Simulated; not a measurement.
## CrSi$_{8}$Mo$_{3}$: vibrational free energy, entropy and heat capacity

All numbers below come from an electronic-structure code, DFT PBE, scalar-relativistic, plane waves, PAW. Cutoff 420 eV, 10×10×4 k-points (Γ-centred), Fermi-Dirac smearing of 0.15 eV. No spin polarisation. Phonons by linear response, acoustic sum rule imposed.

The cell, relaxed at this level:
```
CELL_PARAMETERS angstrom
2.25607 -3.90388 0.00000
2.25607 3.90388 0.00000
0.00000 0.00000 9.00884
ATOMIC_POSITIONS crystal
Cr 0.00000 0.00000 0.50000
Si 0.66606 0.33394 0.00000
Si 0.16354 0.83646 0.25488
Si 0.66520 0.33480 0.50000
Si 0.16354 0.83646 0.74512
Si 0.33394 0.66606 0.00000
Si 0.83646 0.16354 0.25488
Si 0.33480 0.66520 0.50000
Si 0.83646 0.16354 0.74512
Mo 0.00000 0.00000 0.00000
Mo 0.50000 0.50000 0.25209
Mo 0.50000 0.50000 0.74791
```

The structure comes from a generated guess, relaxed at this level; another structure or a mixture of phases may lie lower. In a metal, frequencies and elastic constants depend on the k mesh and the smearing, soft modes and shear constants most. The q mesh is coarse, so values between its points are rough.

Force constants from linear response on a 2×2×1 q mesh, interpolated to a fine mesh.

Phonon density of states, in bins of 10 cm⁻¹:
(bin centre (cm⁻¹), share of modes (%)): (5, 0.0), (15, 0.0), (25, 0.0), (35, 0.0), (45, 0.0), (55, 0.1), (65, 0.1), (75, 0.1), (85, 0.2), (95, 0.2), (105, 0.3), (115, 0.4), (125, 0.5), (135, 0.6), (145, 0.8), (155, 1.0), (165, 1.3), (175, 2.0), (185, 2.6), (195, 3.0), (205, 3.6), (215, 4.0), (225, 4.4), (235, 3.8), (245, 4.2), (255, 5.7), (265, 6.8), (275, 5.4), (285, 7.0), (295, 4.7), (305, 3.4), (315, 2.2), (325, 2.4), (335, 2.4), (345, 2.5), (355, 2.7), (365, 2.9), (375, 3.2), (385, 3.5), (395, 3.1), (405, 2.0), (415, 2.8), (425, 2.5), (435, 1.3), (445, 0.2)

Problem. How much zero-point energy does an atom carry?

Solution. 53.0 meV.

Problem. How large are the vibrational entropy and heat capacity at 300 K?

Solution. S = 2.43 k_B and C_V = 2.56 k_B per atom, 85 % of the Dulong–Petit value.

Problem. Tabulate them against temperature.

Solution.
| T (K) | F_vib (meV/atom) | S (k_B/atom) | C_V (k_B/atom) |
| --- | --- | --- | --- |
| 100 | 52.2 | 0.38 | 0.97 |
| 200 | 44.2 | 1.47 | 2.13 |
| 300 | 27.3 | 2.43 | 2.56 |
| 400 | 3.0 | 3.19 | 2.74 |
| 500 | -27.3 | 3.81 | 2.83 |
| 600 | -62.4 | 4.33 | 2.88 |
| 700 | -101.7 | 4.78 | 2.91 |
| 800 | -144.6 | 5.17 | 2.93 |
| 900 | -190.6 | 5.51 | 2.94 |
| 1000 | -239.5 | 5.82 | 2.96 |

Timing: the PBE phonon run behind this took 52 min of wall time on 4 threads of Intel Xeon at 2.5 GHz (Skylake/Cascade Lake), with a peak memory of 4.4 GiB. Launch command: `dft run input.yaml --threads 4 --pin off --max-ram 8192MiB --backend cpu --events-out ev --progress --plain --runs-dir out`. The host was shared, and the program was a development build.
